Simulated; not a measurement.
# Ga20H4N20O2 slab: relaxing the atoms and single point, part 2 of 2

Aim: for Ga20H4N20O2 slab, 2 runs in a chain (relaxing the atoms and single point).

DFT PBE, scalar-relativistic, plane waves, PAW. Earlier steps stand in the parts before.

## Step 3: Single point

It takes the final geometry of step 2.

input.yaml reads:

```yaml
crystal:
  lattice:
    - [6.378, 0.0, 0.0]
    - [0.0, 5.185, 0.0]
    - [0.0, 0.0, 29.8087750633]
  atoms:
    - { symbol: Ga, position: [0.0, 0.0, 0.268377348] }
    - { symbol: Ga, position: [0.5, 0.0, 0.268377348] }
    - { symbol: "N", position: [0.0, 0.377, 0.268377348] }
    - { symbol: "N", position: [0.5, 0.377, 0.268377348] }
    - { symbol: Ga, position: [0.25, 0.5, 0.2992603683] }
    - { symbol: Ga, position: [0.75, 0.5, 0.2992603683] }
    - { symbol: "N", position: [0.25, 0.877, 0.2992603683] }
    - { symbol: "N", position: [0.75, 0.877, 0.2992603683] }
    - { symbol: Ga, position: [0.2499444652, 0.0138470545, 0.3624252338] }
    - { symbol: Ga, position: [0.7500603701, 0.0138603679, 0.3623968665] }
    - { symbol: "N", position: [0.2499214477, 0.3882439056, 0.3633399702] }
    - { symbol: "N", position: [0.7501185926, 0.3882125569, 0.3633112381] }
    - { symbol: Ga, position: [-5.84685e-05, 0.5092108256, 0.3940775812] }
    - { symbol: Ga, position: [0.5001019095, 0.509246566, 0.3939738744] }
    - { symbol: "N", position: [-8.00925e-05, 0.8880009406, 0.3934347088] }
    - { symbol: "N", position: [0.500080692, 0.8879696833, 0.3933592618] }
    - { symbol: Ga, position: [-0.0001368819, 0.0108904618, 0.4562248058] }
    - { symbol: Ga, position: [0.5001179506, 0.0109331584, 0.4561193153] }
    - { symbol: "N", position: [-0.0001344173, 0.3888225311, 0.4567302819] }
    - { symbol: "N", position: [0.5002124217, 0.3887252128, 0.4565438336] }
    - { symbol: Ga, position: [0.2504669575, 0.5107324763, 0.4878890683] }
    - { symbol: Ga, position: [0.7496184879, 0.5102659245, 0.488091647] }
    - { symbol: "N", position: [0.2501923768, 0.8888826269, 0.4876384071] }
    - { symbol: "N", position: [0.7497733651, 0.8886693964, 0.4878485124] }
    - { symbol: Ga, position: [0.2503271997, 0.0103868747, 0.5502633242] }
    - { symbol: Ga, position: [0.7495492319, 0.0093338882, 0.5505064123] }
    - { symbol: "N", position: [0.2510304936, 0.3887534243, 0.5503226018] }
    - { symbol: "N", position: [0.7491429989, 0.3883971004, 0.5506461439] }
    - { symbol: Ga, position: [0.0009316095, 0.5118132416, 0.5812304852] }
    - { symbol: Ga, position: [0.4992500205, 0.5121790348, 0.5820027745] }
    - { symbol: "N", position: [0.0012156376, 0.8891798401, 0.5816547166] }
    - { symbol: "N", position: [0.4986138564, 0.8897613574, 0.5821623088] }
    - { symbol: Ga, position: [-0.0088717829, 0.0099392249, 0.6448215429] }
    - { symbol: Ga, position: [0.5089613737, 0.0099140024, 0.6455418079] }
    - { symbol: "N", position: [0.0015255274, 0.3869447619, 0.6437523062] }
    - { symbol: "N", position: [0.4993273321, 0.3875183042, 0.6456058474] }
    - { symbol: Ga, position: [0.2479227354, 0.5098443685, 0.6749289694] }
    - { symbol: Ga, position: [0.7526384022, 0.5301751363, 0.6711551111] }
    - { symbol: "N", position: [0.2497814579, 0.8847446867, 0.6741465336] }
    - { symbol: "N", position: [0.7505741449, 0.8909850383, 0.6758655935] }
    - { symbol: O, position: [0.1985938321, 0.3812660259, 0.7340695244] }
    - { symbol: H, position: [0.3033732281, 0.430391107, 0.7560162663] }
    - { symbol: H, position: [0.2462942427, 0.9593549253, 0.7060869075] }
    - { symbol: O, position: [-0.1991712231, -0.5194394475, 0.7403029398] }
    - { symbol: H, position: [-0.0423433368, -0.5661446867, 0.7429991218] }
    - { symbol: H, position: [-0.2039125963, -0.3321987267, 0.7452631994] }
  defects:
    - { substitution: { at: 40, symbol: O_h } }
    - { substitution: { at: 43, symbol: O_h } }
scf:
  occupations: { method: gaussian, width: 0.03 }
output:
  forces: true
  stress: false
  core_levels:
    shells: { O_h: "1s" }
    counted_from: conduction_bottom
    add_spin: always
hamiltonian:
  xc: pbe
efield:
  axis: 3
  dipole_correction: true
kpoints:
  mp_grid: { grid: [4, 4, 1] }
```

Started as:

```bash
dft run input.yaml --threads 8 --pin off --max-ram 20480MiB --backend cpu --events-out ev --progress --plain --runs-dir out
```

The program printed, cut to the lines that bear on the results:

```text
Warning: RAYON_NUM_THREADS=8 ignored (pool sized by the plan → 8); use --threads N
[...]
Pseudopotentials: kind: paw
Pseudopotential: Ga, paw, valence charge 13, recommended cutoff 420 eV (normal), Ga.paw
Pseudopotential: N, paw, valence charge 5, recommended cutoff 420 eV (normal), N.paw
Pseudopotential: O, paw, valence charge 6, recommended cutoff 420 eV (normal), O.paw
Pseudopotential: H, paw, valence charge 1, recommended cutoff 420 eV (normal), H.paw
Functional definition: PBE
[...]
Crystal: 46 atoms, lattice volume = 985.774 Å³
Basis set: ecut = 420 eV, 19299 PW (Γ), exchange–correlation on 90×72×400 points (8 copies of the dense FFT grid, shifted against one another)
Bands: 234, of which v1, the nominal top of the filled ones, is band 188 counted from 1 (187 counted from 0)
Symmetry: 1 space group operations
Space group: P1 (ITA 1), of the structure as read, at distance tolerance 1.0e-4 Å
[...]
  atom   3  N       0.00055897    -0.66009443     0.32283925
  atom   4  N      -0.00039539    -0.65864096     0.32542381
  atom   5  Ga     -0.00381899    -1.06125089    -1.06416230
  atom   6  Ga      0.00412644    -1.05998457    -1.06850810
  atom   7  N      -0.00121073    -0.23711479    -0.63718791
  atom   8  N       0.00114856    -0.23830607    -0.64409131
[...]
--- Band table (eV; the first three rows and the last of 10) ---
[...]
--- Core levels from the conduction bottom, as differences alone (as output.core_levels.counted_from types it; a hole's nearest image at 5.2 Å) ---
  the holes have spin, as output.core_levels.add_spin types it
  atom         alike  shell      binding/eV   shift/eV difference/eV images/eV   SCF
  O_h 40           1     1s               –     +0.000       531.583         –    20
  O_h 43           1     1s               –     +1.618       533.201         –    19
  the dataset of O_h with a 1s hole: scattering error 0.001 eV (0.001 eV in the local channel); free atom: scalar-relativistic, large and small components
  O_h 43 1s: stability_check_not_made
```

Run time: 3.2 min. Hardware: 8 threads of Intel Xeon 6975P-C (Granite Rapids), shared host; peak memory 9.2 GiB.

## Step 4: The runs side by side

This closing draws on all 2 parts.

| step | energy above the lowest (eV) | gap on the mesh (eV) | time |
| --- | --- | --- | --- |
| 2 | 0.000 | 0.79 | 8.9 min |
| 3 | 0.000 | 0.79 | 3.2 min |

In words: The values hold for the settings typed; their convergence was not tested in this session.

The gaps are Kohn-Sham values of a semilocal functional, not quasiparticle or optical gaps. Such gaps usually fall short of the measured ones.
